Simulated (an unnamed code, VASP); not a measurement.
# Cross-check of Nb between VASP and the unnamed code, part 2 of 2

Wanted: the spread between two codes on one cell, functional and k mesh. The cell is taken from a series of runs on this material, whose earlier steps may have relaxed, scaled, displaced or heated it; both programs get it as it stands.

VASP 6.6.1 and the unnamed code.

So far: The starting structure; the unnamed code: zone-centre phonons, PBEsol; VASP: zone-centre phonons, PBEsol.

It derives from a form of Nb that is not the one taken at ambient conditions.

## (3) VASP: zone-centre phonons, PBEsol (continued)

Level of this step: PBEsol; plane waves and PAW (Nb_sv) (VASP).

Numbers of over 12 decimals in the logs are rounded to 6 here.

OUTCAR, selected parts (step 3):

```text
ion  position               nearest neighbor table
   1  0.000  0.000  0.182-   2 2.71   2 2.71   2 2.71   2 2.71
   2  0.500  0.500  0.220-   1 2.71   1 2.71   1 2.71   1 2.71   3 2.85   3 2.85   3 2.85   3 2.85

  LATTYP: Found a simple tetragonal cell.
 ALAT       =     3.2651692228
 C/A-ratio  =    11.3317167581

 Subroutine GETGRP returns: Found 16 space group operations
 (whereof  8 operations were pure point group operations)

The static configuration has the point symmetry C_4v.
 The point group associated with its full space group is D_4h.

 Found     28 irreducible k-points:

   k-points           NKPTS =     28   k-points in BZ     NKDIM =     28   number of bands    NBANDS=     40

   dimension x,y,z NGX =    24 NGY =   24 NGZ =  270
   dimension x,y,z NGXF=    48 NGYF=   48 NGZF=  540

   ENCUT  =  500.0 eV  36.75 Ry    6.06 a.u.   5.95  5.95 67.46*2*pi/ulx,y,z

   NELECT =      65.0000    total number of electrons

 k-points in reciprocal lattice and weights: Automatic mesh
   0.00000000  0.00000000  0.00000000       0.007
   0.08333333  0.00000000  0.00000000       0.028
   0.16666667  0.00000000  0.00000000       0.028
   0.25000000  0.00000000  0.00000000       0.028
   0.33333333  0.00000000  0.00000000       0.028
   0.41666667  0.00000000  0.00000000       0.028
   0.50000000  0.00000000  0.00000000       0.014
   0.08333333  0.08333333  0.00000000       0.028
   0.16666667  0.08333333  0.00000000       0.056
[...]
0.50000000  0.41666667  0.00000000       0.028
   0.50000000  0.50000000  0.00000000       0.007

 average (electrostatic) potential at core
       1 -88.4578       2 -87.7329       3 -88.0129       4 -87.7329       5 -88.4578

  Total       -0.2125036     -0.2125036     -0.1765900      0.0000000      0.0000000      0.0000000
  in kB       -0.8631061     -0.8631061     -0.7172392      0.0000000      0.0000000      0.0000000
  external PRESSURE =      -0.8144838 kB  Pullay stress =       0.0000000 kB

  energy-cutoff  :      500.00
  volume of cell :      394.47
      direct lattice vectors                 reciprocal lattice vectors
     3.265169223  0.000000000  0.000000000     0.306262840  0.000000000  0.000000000
     0.000000000  3.265169223  0.000000000     0.000000000  0.306262840  0.000000000
     0.000000000  0.000000000 36.999972800     0.000000000  0.000000000  0.027027047

 POSITION                                       TOTAL-FORCE (eV/Angst)
 -----------------------------------------------------------------------------------
      0.00000      0.00000      6.72172        -0.000000      0.000000      0.008019
      1.63258      1.63258      8.13250        -0.000000      0.000000      0.005450
      0.00000      0.00000      9.80000        -0.000000      0.000000     -0.000000
      1.63258      1.63258     11.46750        -0.000000     -0.000000     -0.005450
      0.00000      0.00000     12.87828         0.000000      0.000000     -0.008019
 -----------------------------------------------------------------------------------
    total drift:                                0.000000      0.000000     -0.000003

 Eigenvectors and eigenvalues of the dynamical matrix
 ----------------------------------------------------

   1 f  =    7.375562 THz    46.342020 2PiTHz  246.022252 cm-1    30.502858 meV
             X         Y         Z           dx          dy          dz
      0.000000  0.000000  6.721724    -0.199425    0.059083   -0.000000
      1.632585  1.632585  8.132504     0.495062   -0.146669    0.000000
      0.000000  0.000000  9.800000    -0.591266    0.175171   -0.000000
      1.632585  1.632585 11.467496     0.495062   -0.146669    0.000000
      0.000000  0.000000 12.878276    -0.199425    0.059083    0.000000

   2 f  =    7.375562 THz    46.342020 2PiTHz  246.022252 cm-1    30.502858 meV
             X         Y         Z           dx          dy          dz
      0.000000  0.000000  6.721724     0.059083    0.199425   -0.000000
      1.632585  1.632585  8.132504    -0.146669   -0.495062    0.000000
      0.000000  0.000000  9.800000     0.175171    0.591266   -0.000000
      1.632585  1.632585 11.467496    -0.146669   -0.495062    0.000000
      0.000000  0.000000 12.878276     0.059083    0.199425    0.000000

   3 f  =    7.141409 THz    44.870795 2PiTHz  238.211759 cm-1    29.534481 meV
             X         Y         Z           dx          dy          dz
      0.000000  0.000000  6.721724    -0.000000   -0.000000   -0.375677
      1.632585  1.632585  8.132504     0.000000    0.000000    0.599055
      0.000000  0.000000  9.800000    -0.000000   -0.000000    0.000000
      1.632585  1.632585 11.467496     0.000000    0.000000   -0.599055
      0.000000  0.000000 12.878276     0.000000   -0.000000    0.375677

   4 f  =    6.759600 THz    42.471816 2PiTHz  225.475970 cm-1    27.955445 meV
             X         Y         Z           dx          dy          dz
      0.000000  0.000000  6.721724     0.000000   -0.000000   -0.267327
      1.632585  1.632585  8.132504    -0.000000    0.000000    0.534361
      0.000000  0.000000  9.800000     0.000000   -0.000000   -0.534779
      1.632585  1.632585 11.467496    -0.000000    0.000000    0.534361
      0.000000  0.000000 12.878276    -0.000000   -0.000000   -0.267327

   5 f  =    6.033465 THz    37.909379 2PiTHz  201.254732 cm-1    24.952395 meV
             X         Y         Z           dx          dy          dz
      0.000000  0.000000  6.721724     0.000000   -0.000000    0.478009
      1.632585  1.632585  8.132504    -0.000000    0.000000   -0.119733
      0.000000  0.000000  9.800000     0.000000   -0.000000   -0.717177
      1.632585  1.632585 11.467496     0.000000   -0.000000   -0.119733
      0.000000  0.000000 12.878276    -0.000000    0.000000    0.478009

   6 f  =    5.404283 THz    33.956111 2PiTHz  180.267477 cm-1    22.350308 meV
             X         Y         Z           dx          dy          dz
      0.000000  0.000000  6.721724    -0.269680   -0.193810    0.000000
      1.632585  1.632585  8.132504     0.506936    0.364317   -0.000000
      0.000000  0.000000  9.800000     0.000000    0.000000    0.000000
      1.632585  1.632585 11.467496    -0.506936   -0.364317   -0.000000
      0.000000  0.000000 12.878276     0.269680    0.193810   -0.000000

   7 f  =    5.404283 THz    33.956111 2PiTHz  180.267477 cm-1    22.350308 meV
             X         Y         Z           dx          dy          dz
      0.000000  0.000000  6.721724     0.193810   -0.269680   -0.000000
      1.632585  1.632585  8.132504    -0.364317    0.506936   -0.000000
      0.000000  0.000000  9.800000    -0.000000   -0.000000    0.000000
      1.632585  1.632585 11.467496     0.364317   -0.506936   -0.000000
      0.000000  0.000000 12.878276    -0.193810    0.269680   -0.000000

   8 f  =    3.468888 THz    21.795666 2PiTHz  115.709648 cm-1    14.346161 meV
             X         Y         Z           dx          dy          dz
      0.000000  0.000000  6.721724    -0.000000    0.000000   -0.599055
      1.632585  1.632585  8.132504     0.000000   -0.000000   -0.375677
      0.000000  0.000000  9.800000     0.000000   -0.000000   -0.000000
      1.632585  1.632585 11.467496    -0.000000    0.000000    0.375677
      0.000000  0.000000 12.878276    -0.000000    0.000000    0.599055

   9 f  =    2.693792 THz    16.925597 2PiTHz   89.855243 cm-1    11.140625 meV
             X         Y         Z           dx          dy          dz
      0.000000  0.000000  6.721724    -0.487438   -0.137220   -0.000000
      1.632585  1.632585  8.132504     0.176225    0.049610   -0.000000
      0.000000  0.000000  9.800000     0.623914    0.175640    0.000000
      1.632585  1.632585 11.467496     0.176225    0.049610   -0.000000
      0.000000  0.000000 12.878276    -0.487438   -0.137220    0.000000

  10 f  =    2.693792 THz    16.925597 2PiTHz   89.855243 cm-1    11.140625 meV
             X         Y         Z           dx          dy          dz
      0.000000  0.000000  6.721724    -0.137220    0.487438    0.000000
      1.632585  1.632585  8.132504     0.049610   -0.176225   -0.000000
      0.000000  0.000000  9.800000     0.175640   -0.623914   -0.000000
      1.632585  1.632585 11.467496     0.049610   -0.176225   -0.000000
      0.000000  0.000000 12.878276    -0.137220    0.487438   -0.000000

  11 f  =    1.219417 THz     7.661821 2PiTHz   40.675365 cm-1     5.043100 meV
             X         Y         Z           dx          dy          dz
      0.000000  0.000000  6.721724    -0.605730   -0.151001    0.000000
      1.632585  1.632585  8.132504    -0.322237   -0.080330    0.000000
      0.000000  0.000000  9.800000    -0.000000   -0.000000    0.000000
      1.632585  1.632585 11.467496     0.322237    0.080330    0.000000
      0.000000  0.000000 12.878276     0.605730    0.151001    0.000000

  12 f  =    1.219417 THz     7.661821 2PiTHz   40.675365 cm-1     5.043100 meV
             X         Y         Z           dx          dy          dz
      0.000000  0.000000  6.721724    -0.151001    0.605730    0.000000
      1.632585  1.632585  8.132504    -0.080330    0.322237    0.000000
      0.000000  0.000000  9.800000     0.000000    0.000000    0.000000
      1.632585  1.632585 11.467496     0.080330   -0.322237    0.000000
      0.000000  0.000000 12.878276     0.151001   -0.605730    0.000000

  13 f/i=    0.001862 THz     0.011697 2PiTHz    0.062096 cm-1     0.007699 meV
             X         Y         Z           dx          dy          dz
      0.000000  0.000000  6.721724    -0.433685   -0.110594   -0.000000
      1.632585  1.632585  8.132504    -0.433221   -0.110476   -0.000000
      0.000000  0.000000  9.800000    -0.432914   -0.110397   -0.000000
      1.632585  1.632585 11.467496    -0.433221   -0.110476   -0.000000
      0.000000  0.000000 12.878276    -0.433685   -0.110594   -0.000000

  14 f/i=    0.001862 THz     0.011697 2PiTHz    0.062096 cm-1     0.007699 meV
             X         Y         Z           dx          dy          dz
      0.000000  0.000000  6.721724     0.110594   -0.433685    0.000000
      1.632585  1.632585  8.132504     0.110476   -0.433221    0.000000
      0.000000  0.000000  9.800000     0.110397   -0.432914    0.000000
      1.632585  1.632585 11.467496     0.110476   -0.433221    0.000000
      0.000000  0.000000 12.878276     0.110594   -0.433685    0.000000

  15 f/i=    0.002734 THz     0.017177 2PiTHz    0.091190 cm-1     0.011306 meV
             X         Y         Z           dx          dy          dz
      0.000000  0.000000  6.721724     0.000000   -0.000000   -0.447262
      1.632585  1.632585  8.132504     0.000000   -0.000000   -0.447350
      0.000000  0.000000  9.800000     0.000000   -0.000000   -0.446843
      1.632585  1.632585 11.467496     0.000000   -0.000000   -0.447350
      0.000000  0.000000 12.878276     0.000000   -0.000000   -0.447262

 ELASTIC MODULI CONTR FROM IONIC RELAXATION (kBar)
 Direction    XX          YY          ZZ          XY          YZ          ZX
 --------------------------------------------------------------------------------
 XX        -173.3543   -173.3543   -262.8574      0.0000     -0.0000      0.0000
 YY        -173.3543   -173.3543   -262.8574      0.0000     -0.0000      0.0000
 ZZ        -262.8574   -262.8574   -458.7031      0.0000      0.0000      0.0000
 XY           0.0000      0.0000      0.0000      0.0000      0.0000      0.0000
 YZ          -0.0000     -0.0000      0.0000      0.0000    -78.3815      0.0000
 ZX           0.0000      0.0000      0.0000      0.0000      0.0000    -42.6144
 --------------------------------------------------------------------------------
```

This run has no spin polarisation. Its electron count is odd, so without a moment it is a metal by construction. Energies printed during the response cycles are not total energies of the cell.

## (4) Side by side

Known differences besides the potentials themselves: the unnamed code cuts the interaction across the vacuum, VASP repeats the sheet without a dipole correction; the cutoff is 420 eV in the unnamed code and 500 eV in VASP; the unnamed code makes its cores anew for this functional, VASP keeps those of its PBE data sets. Total energies have different zeros and are not compared.

Compared:

| quantity | unnamed code | VASP | difference |
| --- | --- | --- | --- |
| optical mode 1 to 2 (cm⁻¹) | 39.8 | 40.7 | -0.9 |
| optical mode 3 to 4 (cm⁻¹) | 88.0 | 89.9 | -2.11 % |
| optical mode 5 (cm⁻¹) | 115.7 | 115.7 | -0.03 % |
| optical mode 6 to 7 (cm⁻¹) | 179.5 | 180.3 | -0.45 % |
| optical mode 8 (cm⁻¹) | 201.3 | 201.3 | +0.03 % |
| optical mode 9 (cm⁻¹) | 225.5 | 225.5 | +0.01 % |
| optical mode 10 (cm⁻¹) | 238.1 | 238.2 | -0.06 % |
| optical mode 11 to 12 (cm⁻¹) | 245.4 | 246.0 | -0.26 % |

Modes are paired by rising frequency, not by their patterns, so a pair may set unlike modes beside each other; they are those without the splitting of longitudinal modes. Where the cell holds vacuum, a pressure given here is an average over it and none of the material.

## (5) Summary of results

| Quantity | Value |
| --- | --- |
| r.m.s. difference of the optical zone-centre modes, each program's sorted by frequency (zone-centre phonons, PBEsol) | 0.96 cm⁻¹ |
| difference in optical mode 3 to 4 (zone-centre phonons, PBEsol) | -2.1 % |

The r.m.s. difference of the optical zone-centre modes, each program's sorted by frequency is 0.96 cm⁻¹ (zone-centre phonons, PBEsol). Among the rows given in per cent, the largest difference of the zone-centre phonons, PBEsol pair is in optical mode 3 to 4, -2.1 %. Such differences can come from data sets, numerical settings and the points named under the comparisons, not from the functional's error against experiment.

What the underlying runs cost (DFPT phonons, PBEsol, Nb, 5 atoms, k-mesh 12×12×1), on shared hosts:

| program | cutoff | hardware | wall time |
| --- | --- | --- | --- |
| VASP | 500 eV | 2 MPI ranks of Intel Xeon Platinum 8259CL at 2.50GHz (Skylake/Cascade Lake) | not given |
| unnamed code | 420 eV | 4 threads of Arm Neoverse V1 | 6.6 min |

[Lines on the potential files, build, host, timing and source positions are cut from VASP's logs without a mark.]

[Logs are printed without paths, hosts, clocks, repeated set-up lines and the standing remarks that a program may print on its own settings, such as how far it seeks lower states.]

[Hosts, paths, dates, database ids (printed as entryN), source tags and the programs' standing remarks are cut or masked in the printed files.]

[VASP runs that did not converge can be left out without a line of their own.]
